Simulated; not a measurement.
Strain and the gap of BaO (CsCl type)

BaO built on the CsCl prototype, relaxed with r2SCAN in a PAW code. It is cubic, Pm-3m (No. 221); conventional cell a = 3.319 Å, 18.28 Å³ an atom. Around Ba lie 8 O at 2.87 Å; around O lie 8 Ba at 2.87 Å.

The axes x, y and z are those of this cell:
```yaml
crystal:
  lattice:
    - [3.31891, 0.00000, 0.00000]
    - [0.00000, 3.31891, 0.00000]
    - [0.00000, 0.00000, 3.31891]
  atoms:
    - { symbol: Ba, position: [0.00000, 0.00000, 0.00000] }
    - { symbol: O, position: [0.50000, 0.50000, 0.50000] }
```

Unstrained: The PBE gap is direct at Γ: 1.858 eV. The r2SCAN gap is direct at Γ: 2.275 eV. The HSE06 gap is direct at Γ: 3.175 eV. Meshes: PBE 8×8×8, r2SCAN 8×8×8, HSE06 6×6×6. Strains are changes of length per length, and xy shears are angles. After each strain the atoms were relaxed again with r2SCAN within the symmetry that the strain leaves, so tilts or polar shifts that break it weren't tested; points keep the names that they have in the unstrained zone. The calculation is spin-unpolarised, and the structure need not be a phase that has been made.

Changes of the least gap in eV (an overlap counts as a negative gap):
```csv
strain,volume change (%),space group,PBE,r2SCAN,HSE06,"energy rise, r2SCAN (meV/atom)"
uniaxial +0.44 % along z,+0.4,P4/mmm,-0.005,-0.007,-0.005,0.3
"xy shear, engineering strain (angle) -3.68 %",0.0,Cmmm,-0.032,-0.033,-0.025,0.0
isotropic -5.46 % on every length,-15.5,Pm-3m,-0.200,-0.162,-0.188,162.5
```

Uniaxial +0.44 % along z, other directions held. HSE06: the gap goes from 3.175 to 3.170 eV (-0.005 eV); with r2SCAN the top three valence levels at Γ, degenerate before, become 2+1 from the top over 20 meV. Stress change with r2SCAN, compression positive: xx -0.02, yy -0.02, zz -1.08 GPa.

Xy shear, engineering strain (angle) -3.68 %. HSE06: the gap goes from 3.175 to 3.150 eV (-0.025 eV); with r2SCAN the top three valence levels at Γ, degenerate before, become 1+1+1 from the top over 78 meV. Stress change with r2SCAN, compression positive: xx +0.14, yy +0.14, zz +0.12, xy -0.01 GPa.

Isotropic -5.46 % on every length. HSE06: the gap goes from 3.175 to 2.987 eV (-0.188 eV). Stress change with r2SCAN, compression positive: xx +21.47, yy +21.47, zz +21.47 GPa. For HSE06, dE_g/d ln V = 1.1 eV over this step.

The runs are scalar-relativistic, without spin-orbit coupling.

The meshes of the hybrids are coarse, so their gaps aren't converged to the digits shown.

The splittings at Γ are without spin-orbit coupling, which regroups them where it is of like size or larger.

Cost: 15 timed runs behind this (inputs of 2 atoms) took 2.1 s to 2.5 min of wall time each (median 6.6 s), on 2 to 4 threads (processor not recorded). Among them: PBE single point (3 runs), 2.1 to 2.6 s each on 4 threads; PBE band structure, 4.6 s on 2 threads; r2SCAN single point (4 runs), 3.5 to 6.6 s each on 2 to 4 threads; PBE relaxation, 20 s on 2 threads; r2SCAN relaxation, 24 s on 2 threads; HSE06 single point (4 runs), 50 s to 2.5 min each on 2 to 4 threads. Launch command of the longest: `dft run input.yaml --threads 2 --pin off --max-ram 2211MiB --backend cpu --events-out ev --progress --plain --runs-dir out`. Each time covers all that its run computed. The program was a development build.
